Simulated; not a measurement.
Computed with DFT PBE, scalar-relativistic, plane waves, PAW. Cutoff 420 eV, Γ-centred meshes of about 0.25 Å⁻¹ or finer for metals and 0.3 Å⁻¹ for insulators (2π included), Gaussian smearing. Collinear spin where magnetic atoms keep a moment.

All energies are static (0 K, no zero-point motion).

Two forms of Mn2SbN3 were relaxed alike.

A. (ferromagnetic moments up to 2.3 μB)

```
CELL_PARAMETERS angstrom
3.66366 0.00000 0.00000
0.00000 3.66366 0.00000
0.00000 0.00000 6.67278
ATOMIC_POSITIONS crystal
Mn 0.00000 0.50000 0.00000
Mn 0.50000 0.00000 0.00000
Sb 0.00000 0.00000 0.50000
N 0.00000 0.00000 0.16650
N 0.00000 0.00000 0.83350
N 0.50000 0.50000 0.00000
```

B. (ferromagnetic moments up to 1.9 μB)

```
CELL_PARAMETERS angstrom
2.57289 -4.70031 0.00000
2.57289 4.70031 0.00000
0.00000 0.00000 2.83218
ATOMIC_POSITIONS crystal
Mn 0.19744 0.80256 0.00000
Mn 0.80256 0.19744 0.00000
Sb 0.50000 0.50000 0.00000
N 0.00000 0.00000 0.00000
N 0.50000 0.00000 0.50000
N 0.00000 0.50000 0.50000
```

Question: Which is lower in energy, and by how much?

Answer: B is lower, by 36 meV/atom. A has space group P4/mmm (No. 123), 14.9 Å³/atom and no gap on its mesh; B has space group Cmmm (No. 65), 11.4 Å³/atom and no gap. Counting N or Sb atoms around Mn (for each partner element, those within 1.25 times its shortest distance or 1.15 times the sum of covalent radii, where it is the nearest in units of that sum or under 1.3; a plus sign parts groups by distance over the sum of covalent radii), A has Mn 2+4 and B has Mn 8. B holds Sb–Sb chains (shortest 2.83 Å); in A the shortest Sb–Sb distance is 3.66 Å. The denser one is the lower, and pressure would at first widen the difference. Even the lower one lies +0.35 eV/atom against the reference forms of the elements (uncorrected), so neither is stable at this level. In A, Mn is surrounded by 2 N at 1.83 Å and 4 N at 2.14 Å; around Sb lie 2 N at 2.23 Å; N on a site of symmetry 4mm is surrounded by 4 Mn at 2.14 Å, 1 N at 2.22 Å, 1 Sb at 2.23 Å and 4 N at 2.82 Å; 1 more site not described. In B, Mn is surrounded by 1 N at 1.86 Å, 4 N at 1.98 Å, 4 Mn at 2.76–2.83 Å, 1 Sb at 2.84 Å and 2 Sb at 3.17 Å; Sb is surrounded by 2 N at 2.57 Å, 2 Sb at 2.83 Å and 2 Mn at 2.84 Å; N on a site of symmetry mmm is surrounded by 2 Mn at 1.86 Å and 2 Sb at 2.57 Å; 1 more site not described. Both come from trial cells of a structure search, whose lowest cell (Cm, 14.4 Å³/atom) lies 103 meV/atom below the lower of the two.

These runs have no spin–orbit coupling, which can matter for Sb. Another magnetic order may lie lower. Cells relaxed within their symmetry can be saddle points. Some candidate types were left out of the draw beforehand, so a known form may be missing.

Cost: 3 of the runs behind this (PBE cell relaxation; inputs of 6 atoms) took 65 s to 5.9 min of wall time each, on 1 to 4 threads of Arm Neoverse V1. Launch command of the longest: `dft run input.yaml --threads 1 --pin off --max-ram 2560MiB --backend cpu --events-out ev --progress --plain --runs-dir out`. The hosts were shared, so the times are rough. The program was a development build.
